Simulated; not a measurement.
# YbSb (rocksalt): zero-pressure volume and bulk modulus with BLYP, part 3 of 4

Aim: take the cell of YbSb (rocksalt) to zero pressure with BLYP with U = 6 eV on Yb 4f, then fit an equation of state.

DFT BLYP with U = 6 eV on Yb 4f, scalar-relativistic, plane waves, PAW. The steps go on from the part before.

## Step 8: Volume × 1.02 of the new zero

The input, input.yaml:

```yaml
crystal:
  lattice:
    - [0.0, 3.2645786248, 3.2645786248]
    - [3.2645786248, 0.0, 3.2645786248]
    - [3.2645786248, 3.2645786248, 0.0]
  atoms:
    - { symbol: Yb, position: [0.5, 0.5, 0.5], spin: 0.05 }
    - { symbol: Sb, position: [0.0, 0.0, 0.0] }
basis:
  ecutwfc: 420
  ecutrho_ratio: 4
kpoints:
  mp_grid: { grid: [8, 8, 8] }
hamiltonian:
  xc: blyp
  hubbard:
    sites:
      - { species: Yb, l: f, u_eff: 6.0, starting_ns: start.occupation_matrices }
    ns_hold: { iters: 6 }
scf:
  occupations: { method: gaussian, width: 0.05 }
  lower_state_search: "off"
output:
  forces: true
  stress: true
  eigenvalues: true
  populations: true
  hubbard: { sites: [{ species: Yb, l: f }] }
magnetization:
  spin_polarized: true
```

The open shells start from the occupation matrices of the run at the neighbouring geometry (file start.occupation_matrices).

Command:

```console
$ dft run input.yaml --threads 4 --pin off --max-ram 6144MiB --backend cpu --events-out ev --progress --plain --runs-dir out
```

Standard output, shortened:

```text
Warning: RAYON_NUM_THREADS=4 ignored (pool sized by the plan → 4); use --threads N
Yb: projections on atomic orbitals take those of the free atom [Kr 4d10] 4f14 5s2 5p6 5d0 6s2, of charge +0.00 (hamiltonian.pseudopotentials.projection_atoms); the dataset's partial waves leave at most 1.5e-4 of an orbital's norm unspanned inside its sphere
Sb: projections on atomic orbitals take those of the free atom [Kr] 4d10 5s2 5p3, of charge +0.00 (hamiltonian.pseudopotentials.projection_atoms); the dataset's partial waves leave at most 3.6e-6 of an orbital's norm unspanned inside its sphere
[...]
WARN: the starting moments were not kept: the SCF closed with an absolute magnetisation of 2.9e-5 μB, where they sum to 0.05 μB in size (1 site). That is at most 0.1 of that sum. Measured as dr2_m measures the in/out step, that magnetisation stands 5.7e-11 eV from none, at or under the [...]
  Yb0 f_4F dn     Tr n = 6.9644  λ = 0.991 0.991 0.991 0.997 0.997 0.997 1.000  [3× z3 0.33 (T1u 1.00) T1u(1.00) | 3× z(x2-y2) 0.33 (T2u 1.00) T2u(1.00) | xyz 1.00 (A2u 1.00) A2u(1.00)]
  specified occupation → Yb0 f_4F up: matrix, ‖Δ‖_F = 0.0009, Tr Δ = -0.0021, displaced = 0.0010, d_λ = 0.0009; orbital distance = 0.0000
  specified occupation → Yb0 f_4F dn: matrix, ‖Δ‖_F = 0.0009, Tr Δ = -0.0021, displaced = 0.0010, d_λ = 0.0009; orbital distance = 0.0000
  Tr n, λ and their labels are of the run-group-symmetrised matrices; stabiliser: 96 of 96 elements of G0×{1,Θ} (closed), max defect 7.7e-7 at τ = 5.7e-6
```

Run time: 6.9 s. Hardware: 4 threads of Arm Neoverse N1, shared host; peak memory 0.48 GiB.

This gives: volume 34.792 Å³/atom, pressure -0.58 GPa, a metal on this mesh, no moment left.

## Step 9: Volume × 0.96 of the new zero

input.yaml: that of step 8 with these lines changed.

```diff
@@ -2,5 +2,5 @@
   lattice:
-    - [0.0, 3.2645786248, 3.2645786248]
-    - [3.2645786248, 0.0, 3.2645786248]
-    - [3.2645786248, 3.2645786248, 0.0]
+    - [0.0, 3.1992694564, 3.1992694564]
+    - [3.1992694564, 0.0, 3.1992694564]
+    - [3.1992694564, 3.1992694564, 0.0]
   atoms:
```

start.occupation_matrices holds the open shells' occupation matrices from the neighbouring geometry.

Command:

```console
$ dft run input.yaml --threads 4 --pin off --max-ram 6144MiB --backend cpu --events-out ev --progress --plain --runs-dir out
```

Standard output:

```text
Warning: RAYON_NUM_THREADS=4 ignored (pool sized by the plan → 4); use --threads N
Yb: projections on atomic orbitals take those of the free atom [Kr 4d10] 4f14 5s2 5p6 5d0 6s2, of charge +0.00 (hamiltonian.pseudopotentials.projection_atoms); the dataset's partial waves leave at most 1.5e-4 of an orbital's norm unspanned inside its sphere
Sb: projections on atomic orbitals take those of the free atom [Kr] 4d10 5s2 5p3, of charge +0.00 (hamiltonian.pseudopotentials.projection_atoms); the dataset's partial waves leave at most 3.6e-6 of an orbital's norm unspanned inside its sphere
hamiltonian.hubbard.sites[].starting_ns: atoms 0 take their starting occupation matrices from start.occupation_matrices, whose run converged (SHA-256 )
Engine: dft, aarch64-unknown-linux-gnu
Pseudopotentials: kind: paw
Pseudopotential: Yb, paw, valence charge 24, recommended cutoff 420 eV (normal), Yb.paw
Pseudopotential: Sb, paw, valence charge 15, recommended cutoff 420 eV (normal), Sb.paw
Functional definition: BLYP
  parameter beta = 0.0042
  parameter a = 0.04918
  parameter b = 0.132
  parameter c = 0.2533
  parameter d = 0.349
  exchange = b88_x(beta = beta)
  correlation = lyp_c(a = a, b = b, c = c, d = d)
Crystal: 2 atoms, lattice volume = 65.491 Å³
Basis set: ecut = 420 eV, 1243 PW (Γ), exchange–correlation on 64×64×64 points (8 copies of the dense FFT grid, shifted against one another)
Bands: 24, of which v1, the nominal top of the filled ones, is band 20 counted from 1 (19 counted from 0)
Symmetry: 48 space group operations
Space group: Fm-3m (ITA 225), of the structure as read, at distance tolerance 4.0e-5 Å
Magnetic group: BNS 225.116 (UNI 1618), of the structure as read, at distance tolerance 4.0e-5 Å
k-points: 29 of 512
Non-local potential: Yb, projectors of the file, l = 0: 3, l = 1: 2, l = 2: 2, l = 3: 3
Non-local potential: Sb, projectors of the file, l = 0: 2, l = 1: 2, l = 2: 2, l = 3: 2
PAW form: soft (Blöchl's): semilocal exchange-correlation on the pseudo side does not see the compensation charge
PAW frozen core: Yb, regenerated for the run's functional, and the local potential with it (the file was generated under x = pbe(κ = 0.804, μ = 0.2195149727645171), c = pbe(β = 0.06672455060314922))
PAW frozen core: Sb, regenerated for the run's functional, and the local potential with it (the file was generated under x = pbe(κ = 0.804, μ = 0.2195149727645171), c = pbe(β = 0.06672455060314922))
PAW one-centre angular grid: Yb, 590 points (default); XC on 64 Gauss nodes
PAW one-centre angular grid: Sb, 590 points (default); XC on 64 Gauss nodes
Initial density: superposition of atomic densities (chi_scale 0.1, normalization cell)
Starting moments: Σ|m| = 0.05 μB on 1 of 2 sites
Initial wavefunctions: pseudopotential atomic-orbital guess
Functional: x = b88, c = lyp
iter 1 solved again at ethr=1.86e-3 eV; its pass at ethr=3.10e-3 eV (dr2=7.25e-1 eV) is discarded
SCF iter   1: F=—  HF=-20320.868462 eV  |F-HF|=—  |Δ(HF+E_count)|=         —  Δρ=1.92e-2 (↑1.56e-2 ↓1.92e-2)  dr2=7.19e-1  dr2_m=2.58e-3  M=0.005 μB ∫|m|=0.005 μB  β_m=0.30  ethr=1.86e-3  ⟨swp⟩=1.0  Hψ=7906  notcnv=0
preconditioner: auto → Kerker (q_TF=auto, 2.502 Å⁻¹)  [metal: Δε(μ)=0.022 eV  Ē_g=16.722 eV  σ=0.050 eV  W_gap=0.24  n_scr=14 (ndim 8)  ℏωp=27.9 eV  f_vac=0.000  D(μ)=3.58/eV (n_scr^D=26)]
spin=Collinear: Kerker preconditioning applied to the charge; magnetization (m = ρ↑ − ρ↓) channel mixes plain (no charge-response kernel on spin).
SCF iter   2: F=—  HF=-20320.764025 eV  |F-HF|=—  |Δ(HF+E_count)|=   1.04e-1  Δρ=7.39e-3 (↑6.54e-3 ↓7.39e-3)  dr2=1.71e-1  dr2_m=1.18e-3  M=0.006 μB ∫|m|=0.006 μB  β_m=0.30  ethr=1.84e-3  ⟨swp⟩=3.0  Hψ=2550  notcnv=0
SCF iter   3: F=—  HF=-20320.757457 eV  |F-HF|=—  |Δ(HF+E_count)|=   6.57e-3  Δρ=8.68e-3 (↑7.03e-3 ↓8.68e-3)  dr2=1.81e-1  dr2_m=6.61e-4  M=0.004 μB ∫|m|=0.004 μB  β_m=0.30  ethr=4.38e-4  ⟨swp⟩=2.8  Hψ=2963  notcnv=0  defer=20
SCF iter   4: F=—  HF=-20320.724710 eV  |F-HF|=—  |Δ(HF+E_count)|=   3.27e-2  Δρ=4.85e-3 (↑4.85e-3 ↓3.60e-3)  dr2=3.14e-2  dr2_m=3.22e-4  M=0.004 μB ∫|m|=0.004 μB  β_m=0.30  ethr=4.38e-4  ⟨swp⟩=3.2  Hψ=2647  notcnv=0  defer=20
SCF iter   5: F=—  HF=-20320.733891 eV  |F-HF|=—  |Δ(HF+E_count)|=   9.18e-3  Δρ=2.75e-3 (↑2.75e-3 ↓1.87e-3)  dr2=9.14e-3  dr2_m=1.71e-4  M=0.003 μB ∫|m|=0.003 μB  β_m=0.30  ethr=8.05e-5  ⟨swp⟩=2.4  Hψ=2640  notcnv=0  defer=20
SCF iter   6: F=—  HF=-20320.740306 eV  |F-HF|=—  |Δ(HF+E_count)|=   6.42e-3  Δρ=2.52e-3 (↑2.52e-3 ↓1.80e-3)  dr2=1.13e-2  dr2_m=8.70e-5  M=0.002 μB ∫|m|=0.002 μB  β_m=0.30  ethr=2.34e-5  ⟨swp⟩=2.1  Hψ=2533  notcnv=0  defer=20
SCF iter   7: F=—  HF=-20320.739210 eV  |F-HF|=—  |Δ(HF+E_count)|=   1.10e-3  Δρ=1.61e-3 (↑1.61e-3 ↓1.09e-3)  dr2=4.48e-3  dr2_m=4.68e-5  M=0.002 μB ∫|m|=0.002 μB  β_m=0.30  ethr=2.34e-5  ⟨swp⟩=1.1  Hψ=1380  notcnv=0  defer=20
Mixer restart at iter 7: flushing history
SCF iter   8: F=—  HF=-20320.738699 eV  |F-HF|=—  |Δ(HF+E_count)|=         —  Δρ=8.47e-4 (↑4.88e-4 ↓8.47e-4)  dr2=7.07e-4  dr2_m=2.51e-5  M=0.002 μB ∫|m|=0.002 μB  β_m=0.30  ethr=1.15e-5  ⟨swp⟩=2.0  Hψ=2586  notcnv=0  defer=20
Mixer restart at iter 8: flushing history
spin-set hold released at iteration 8 (site moments contracting): the magnetisation degrees of freedom join the quasi-Newton model from the next iteration; the mixer history was flushed
SCF iter   9: F=—  HF=-20320.738811 eV  |F-HF|=—  |Δ(HF+E_count)|=   1.12e-4  Δρ=8.58e-4 (↑5.81e-4 ↓8.58e-4)  dr2=1.00e-3  dr2_m=1.32e-5  M=0.001 μB ∫|m|=0.001 μB  β_m=0.61  ethr=1.81e-6  ⟨swp⟩=2.3  Hψ=2669  notcnv=0  defer=20
SCF iter  10: F=—  HF=-20320.739089 eV  |F-HF|=—  |Δ(HF+E_count)|=   2.78e-4  Δρ=4.00e-4 (↑4.00e-4 ↓3.14e-4)  dr2=2.30e-4  dr2_m=1.33e-6  M=0.001 μB ∫|m|=0.001 μB  β_m=0.52  ethr=1.81e-6  ⟨swp⟩=2.2  Hψ=2305  notcnv=0  defer=20
SCF iter  11: F=—  HF=-20320.738700 eV  |F-HF|=—  |Δ(HF+E_count)|=   3.89e-4  Δρ=8.70e-5 (↑8.70e-5 ↓8.12e-5)  dr2=3.73e-5  dr2_m=1.55e-8  M=0.001 μB ∫|m|=0.001 μB  β_m=0.61  ethr=5.89e-7  ⟨swp⟩=2.9  Hψ=2718  notcnv=0  defer=20
SCF iter  12: F=—  HF=-20320.738726 eV  |F-HF|=—  |Δ(HF+E_count)|=   2.56e-5  Δρ=4.18e-5 (↑4.18e-5 ↓3.56e-5)  dr2=3.62e-6  dr2_m=2.98e-8  M=0.000 μB ∫|m|=0.000 μB  β_m=0.80  ethr=9.56e-8  ⟨swp⟩=2.1  Hψ=2460  notcnv=0  defer=20
SCF iter  13: F=—  HF=-20320.738730 eV  |F-HF|=—  |Δ(HF+E_count)|=   4.30e-6  Δρ=1.74e-5 (↑1.28e-5 ↓1.74e-5)  dr2=9.19e-7  dr2_m=9.65e-9  M=0.000 μB ∫|m|=0.000 μB  β_m=0.90  ethr=9.29e-9  ⟨swp⟩=2.0  Hψ=2458  notcnv=0  defer=20
SCF iter  14: F=—  HF=-20320.738731 eV  |F-HF|=—  |Δ(HF+E_count)|=   7.41e-7  Δρ=7.06e-6 (↑6.49e-6 ↓7.06e-6)  dr2=1.83e-7  dr2_m=3.44e-10  M=0.000 μB ∫|m|=0.000 μB  β_m=0.95  ethr=2.36e-9  ⟨swp⟩=2.0  Hψ=1854  notcnv=0  defer=20
iter 15 did not close the SCF: its close was put off for a magnetic moment that had not settled (scf_convergence_deferred on its scf_iter line)
SCF iter  15: F=-20320.738731 eV  HF=-20320.738731 eV  |F-HF|=1.26e-9  |Δ(HF+E_count)|=   1.49e-7  Δρ=1.04e-6 (↑1.04e-6 ↓9.03e-7)  dr2=3.79e-9  dr2_m=4.48e-11  M=0.000 μB ∫|m|=0.000 μB  β_m=0.98  ethr=2.56e-10  ⟨swp⟩=7.8  Hψ=7077  notcnv=0
SCF iter  16: F=-20320.738731 eV  HF=-20320.738731 eV  |F-HF|=1.46e-11  |Δ(HF+E_count)|=   2.83e-9  Δρ=1.89e-7 (↑1.66e-7 ↓1.89e-7)  dr2=1.04e-10  dr2_m=6.90e-13  M=-0.000 μB ∫|m|=0.000 μB  ethr=9.72e-12  ⟨swp⟩=2.7  Hψ=4591  notcnv=0
WARN: the starting moments were not kept: the SCF closed with an absolute magnetisation of 2.3e-6 μB, where they sum to 0.05 μB in size (1 site). That is at most 0.1 of that sum. Measured as dr2_m measures the in/out step, that magnetisation stands 4.2e-13 eV from none, at or under the dr2_threshold of 1.0e-7 eV: it is no larger than a step whose dr2_m would equal this threshold. The system may hold no moment; this SCF shows only that its start led to no more than that. To try another start: raise the starting moments (crystal.atoms[].spin, magnetization.per_species, magnetization.initial_magnetization, or on a non-collinear deck that types none of these the spinor_matrix: blocks that start its atoms; where the total moment is fixed, keep their sum and leave initial_magnetization as it is; typed ones take the place of any that the run laid by itself, positive ones on a crystal's lanthanoids without a Hubbard term where scf.initial_density.shell_occupations: [] is typed) or, if the notice of its spin-set hold's release reads "site moments contracting" or "site moments show no strong build", lengthen the hold (scf.mixing.spin_hold: { on: { confirm: 4 } }). Each may lead to a state that holds a moment. A second SCF, from the converged charge density, with the starting moments and any scf.initial_density.shell_occupations laid on it anew, would have followed, and was not run: the deck does not ask for one (magnetization.retry_lost_moments is false, the default). To let it run, set magnetization.retry_lost_moments: true and run the deck again, where that key's refused combinations let it; where memory then withholds it, that run's warning says so.
SCF 1 converged in 16 iterations: F = -20320.738731 eV  dr2 = 1.04e-10
SCF converged after 16 iterations
Magnetization: -0.0000 μB (19.5000 up, 19.5000 down)
Absolute magnetization: 0.0000 μB (∫|ρ↑−ρ↓|, with the PAW one-centre terms)
Spin contamination: 0.0000 ħ² per cell (⟨S²⟩ above its minimum at these occupations)
Per-site moments (μB) at R_I (Å): [(-3.5677988406819986e-7, 1.3196986507650001), (-1.1453826967330386e-6, 1.3196986507650001)]
Free energy (F): -20320.738731 eV
Harris-Foulkes:  -20320.738731 eV  (|F-HF|=1.46e-11)
Internal energy: -20320.735013 eV  (E = F + TS)
E sigma→0 (E₀):  -20320.736872 eV
Entropy (-TS):   -0.003718 eV (-1.859 meV/atom)
Fermi energy:    9.444556 eV
--- Per-component energies (eV) ---
  E_band       = -179.921023
  E_kinetic    = 561.583809
  E_local      = -8068.799188  (includes V_loc(G=0)·N_el)
  E_nonlocal   = 914.888511
  E_hartree    = 3563.618073
  E_xc         = -296.968890
  E_vxc        = -292.941982  (∫ρ·V_xc dr)
  E_hubbard    = 0.249339  (on-site DFT+U / exact-exchange correction)
  E_vhub       = -41.249746  (the Hubbard potential's part of the band-sum identity)
  E_paw        = -11980.012610  (= ΣΔE_a)
  E_vpaw       = -380.638990  (= ΣTr[D̂ρ^β])
  E_aug_tail   = 0.000001  (compensation charges beyond the density's cutoff)
  E_ewald      = -5015.238979
  E_core_change = -0.055079  (= ΣΔE_core)
  E_smearing   = -0.003718  (= −TS)
  E_closure    = -0.000000  (closes the sum)
  Σ components = -20320.738731   (vs F -20320.738731, Δ=0.00e0)
--- Specified on-site occupations, and those of the state reported ---
  electrons in the specified blocks: 13.9205 specified, 13.9161 found
  site 0 (l=f) ↑: largest change of an orbital's occupation 0.0005; electrons 6.9602 specified, 6.9581 found; spectral distance 0.0010
  site 0 (l=f) ↓: largest change of an orbital's occupation 0.0005; electrons 6.9602 specified, 6.9581 found; spectral distance 0.0010
--- Forces (eV/Å), atoms counted from 1 ---
  atom   1  Yb     0.00000000    -0.00000000    -0.00000000
  atom   2  Sb    -0.00000000     0.00000000     0.00000000
  max |Σ_I F_I| component: 1.13e-28 eV/Å
--- Stress (GPa, compression-positive) ---
        1.385322      -0.000000      -0.000000
        0.000000       1.385322       0.000000
       -0.000000       0.000000       1.385322
  P = ⅓ Tr σ = 1.3853 GPa (13.853 kbar)
--- Band table (eV; the first three rows and the last of 58) ---
  k-point 0 ↑: bands = ["-40.4144", "-18.0256", "-18.0256", "-18.0036", "-18.0036", "-18.0036", "-12.9116", "-12.9116", "-12.9116", "0.4954", "8.0451", "8.0451", "8.0451", "8.1099", "8.1715", "8.1715", "8.1715", "10.8798", "10.8798", "10.8798", "12.7385", "12.7385", "12.7385", "13.2195"]
  k-point 1 ↑: bands = ["-40.4142", "-18.0261", "-18.0261", "-18.0036", "-18.0034", "-18.0034", "-12.9199", "-12.9111", "-12.9111", "0.6269", "8.0033", "8.0567", "8.0567", "8.1150", "8.1648", "8.1648", "8.1718", "9.8106", "10.4319", "10.4319", "12.8348", "12.9892", "12.9892", "14.0724"]
  k-point 2 ↑: bands = ["-40.4139", "-18.0274", "-18.0274", "-18.0034", "-18.0028", "-18.0028", "-12.9397", "-12.9098", "-12.9098", "0.9803", "7.7043", "8.0926", "8.0926", "8.1258", "8.1490", "8.1490", "8.1726", "8.5642", "9.7330", "9.7330", "12.9675", "13.5410", "13.5410", "15.3665"]
  k-point 28 ↓: bands = ["-40.4133", "-18.0272", "-18.0252", "-18.0026", "-18.0026", "-18.0003", "-12.9436", "-12.9436", "-12.9264", "1.6330", "7.8483", "8.0027", "8.0027", "8.1620", "8.1643", "8.1643", "8.2016", "8.3366", "8.3366", "8.5240", "13.4179", "13.7715", "13.7715", "15.6848"]
Occupation matrices written to <dir>
--- Löwdin populations: 2 sites ---
  site symbol       q [e]    m [muB]
     0     Yb     24.0065    -0.0000
     1     Sb     14.9610    -0.0000
  spilling = 0.000832 (of n_electrons = 39.000000)
--- Occupation matrices: 1 shell (run DFT+U table (all-electron-ortho-atomic); ε = 6.36e-5) ---
  Yb0 f_4F: site group Oh (m-3m)
  Yb0 f_4F up     Tr n = 6.9581  λ = 0.989 0.989 0.989 0.997 0.997 0.997 0.999  [3× z3 0.33 (T1u 1.00) T1u(1.00) | 3× z(x2-y2) 0.33 (T2u 1.00) T2u(1.00) | xyz 1.00 (A2u 1.00) A2u(1.00)]
  Yb0 f_4F dn     Tr n = 6.9581  λ = 0.989 0.989 0.989 0.997 0.997 0.997 0.999  [3× z3 0.33 (T1u 1.00) T1u(1.00) | 3× z(x2-y2) 0.33 (T2u 1.00) T2u(1.00) | xyz 1.00 (A2u 1.00) A2u(1.00)]
  specified occupation → Yb0 f_4F up: matrix, ‖Δ‖_F = 0.0010, Tr Δ = +0.0022, displaced = 0.0011, d_λ = 0.0010; orbital distance = 0.0000
  specified occupation → Yb0 f_4F dn: matrix, ‖Δ‖_F = 0.0010, Tr Δ = +0.0022, displaced = 0.0011, d_λ = 0.0010; orbital distance = 0.0000
  Tr n, λ and their labels are of the run-group-symmetrised matrices; stabiliser: 96 of 96 elements of G0×{1,Θ} (closed), max defect 1.0e-7 at τ = 1.3e-5
```

Run time: 5.8 s. Hardware: 4 threads of Arm Neoverse N1, shared host; peak memory 0.47 GiB.

Result: volume 32.746 Å³/atom, pressure 1.39 GPa, a metal on this mesh, no moment left.

(Part 3 of 4 ends here.)
